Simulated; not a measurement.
Method: DFT PBE, scalar-relativistic, plane waves, PAW. Settings: cutoff 420 eV, Γ-centred meshes spaced at most about 0.3 Å⁻¹, and about 0.25 Å⁻¹ or finer for metals (2π included), Gaussian smearing. No spin polarisation.

Formation energies are uncorrected and refer to the elements' standard structures at the same level (O₂ as a molecule).

These are static total energies at zero pressure. Larger cells and other orderings weren't all tried, so the list isn't exhaustive. The cell is a metal run without spin; a magnetic state may lie lower.

A search for Zr₄ScO gave 5 distinct relaxed structures. Coordination counts Sc or Zr atoms around O (for each partner element, those within 1.25 times its shortest distance or 1.15 times the sum of covalent radii, where it is the nearest in units of that sum or under 1.3). Cells relaxed within their symmetry can be saddle points.

Problem. Which structure of Zr₄ScO came out lowest?

Solution. The one with space group P4/mmm (No. 123), reached from: Hf4AgPd type (P4/mmm). It has a = 2.993 Å, c = 13.009 Å, 19.4 Å³/atom, no gap on the mesh. Zr on its first site is surrounded by 4 Zr at 2.99 Å, 4 Zr at 3.23 Å and 4 Sc at 3.33 Å; Zr on its second site has 4 O at 2.58 Å, 5 Zr at 2.97–2.99 Å and 4 Zr at 3.23 Å; Sc has 4 Sc at 2.99 Å and 8 Zr at 3.33 Å; O is surrounded by 8 Zr at 2.58 Å and 4 O at 2.99 Å. Its energy over the elements is −0.50 eV/atom. A negative formation energy is needed for stability but isn't enough: competing phases decide. An observed structure of this formula, if there is one, may be missing.

```cif
data_structure
_symmetry_space_group_name_H-M 'P4/mmm'
_symmetry_Int_Tables_number 123
_cell_length_a 2.9930
_cell_length_b 2.9930
_cell_length_c 13.0094
_cell_angle_alpha 90.000
_cell_angle_beta 90.000
_cell_angle_gamma 90.000
_cell_volume 116.54
loop_
_atom_site_label
_atom_site_type_symbol
_atom_site_symmetry_multiplicity
_atom_site_Wyckoff_symbol
_atom_site_fract_x
_atom_site_fract_y
_atom_site_fract_z
_atom_site_occupancy
Zr1 Zr 2 h 0.50000 0.50000 0.19801 1
Zr2 Zr 2 g 0.00000 0.00000 0.61401 1
Sc1 Sc 1 a 0.00000 0.00000 0.00000 1
O1 O 1 d 0.50000 0.50000 0.50000 1
```

Problem. How much higher is the Pmmm structure with 23.2 Å³/atom and coordination O 4 (reached from: HfZrB4 type (Pmmm))?

Solution. 0.43 eV/atom. It has no gap on its mesh.

Problem. How much higher is the P6/mmm structure with 21.0 Å³/atom and coordination O 2 (reached from: TaTiB4 type (P6/mmm))?

Solution. 0.82 eV/atom. It has no gap on its mesh.

Some types were kept out of the candidates beforehand, so the set may lack a known form.
